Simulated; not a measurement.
# CaCd: the cost of one run

Program: an electronic-structure code. Level of theory: DFT PBE, scalar-relativistic, plane waves, PAW. These are calculated values, not measurements.

### 1 Starting point

It takes space group Pm-3m (No. 221, cubic). The conventional cell has a = 3.809 Å, b = 3.809 Å, c = 3.809 Å, α = 90.00°, β = 90.00°, γ = 90.00°. Ca (site symmetry m-3m) is surrounded by 8 Cd at 3.30 Å. Around Cd (site symmetry m-3m) lie 8 Ca at 3.30 Å.

Structure file:

```
CELL_PARAMETERS angstrom
3.80926 0.00000 0.00000
0.00000 3.80926 0.00000
0.00000 0.00000 3.80926
ATOMIC_POSITIONS crystal
Ca 0.00000 0.00000 0.00000
Cd 0.50000 0.50000 0.50000
```

This is candidate A: structure listed in a database for this formula (Pm-3m, No. 221).

(A quick probe on a coarse mesh, which set the mesh and smearing, is not shown.)

### 3 Full relaxation (candidate A)

Contents of input.yaml:

```yaml
crystal:
  lattice:
    - [3.80926031, 0.0, 0.0]
    - [0.0, 3.80926031, 0.0]
    - [0.0, 0.0, 3.80926031]
  atoms:
    - { symbol: Ca, position: [0.0, 0.0, 0.0] }
    - { symbol: Cd, position: [0.5, 0.5, 0.5] }
basis:
  ecutwfc: 420
kpoints:
  mp_grid: { grid: [14, 14, 14] }
hamiltonian:
  xc: pbe
scf:
  occupations: { method: gaussian, width: 0.1 }
output:
  forces: true
  stress: true
  eigenvalues: true
relax:
  adjacent_minimum: "off"
  f_tol: 0.01
  max_steps: 80
  cell: { stress_tol: 0.05 }
```

The run is started by

```
$ dft run input.yaml --threads 1 --pin off --max-ram 2560MiB --backend cpu --events-out ev --progress --plain --runs-dir out
```

Q: Estimate wall time and peak memory on 1 thread of Arm Neoverse V1, shared host.

About 28 s, with a peak of 0.4 GiB.
